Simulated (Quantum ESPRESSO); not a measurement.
## TaTe in Quantum ESPRESSO: the effect of q point

Crystal: TaTe.

```
CELL_PARAMETERS angstrom
3.61695 0.00000 0.00000
0.00000 3.61695 0.00000
0.00000 0.00000 3.61695
ATOMIC_POSITIONS crystal
Ta 0.00000 0.00000 0.00000
Te 0.50000 0.50000 0.50000
```

The cell was built by a generator and needn't be a form met in nature.

Alike in all runs:

* Program: Quantum ESPRESSO 7.5
* Task: phonons
* Functional: PBEsol
* Potentials or basis: PseudoDojo 0.4.1 SR PBEsol standard
* Cutoff: 1088 eV
* Density cutoff: 4354 eV
* k mesh: 6 × 6 × 6, shifted
* Occupations: fermi-dirac, width 0.05 eV
* Spin: no spin polarisation

Each run relaxes the cell or the atoms first.

```tsv
q point	highest phonon frequency (cm⁻¹)
0	?
1	157
2	156
```

Task: What does the run with q point 0 give?

Result: Highest phonon frequency 129 cm⁻¹.

Caveats: the mesh is thin for the phonons of a metal; some modes are imaginary (some runs).

Cost: 3 timed runs behind this (PBEsol phonon) needed 4.7 to 7.9 min of wall time each, on one thread of Arm Neoverse V1. The hosts were shared with other jobs, which can slow a run.
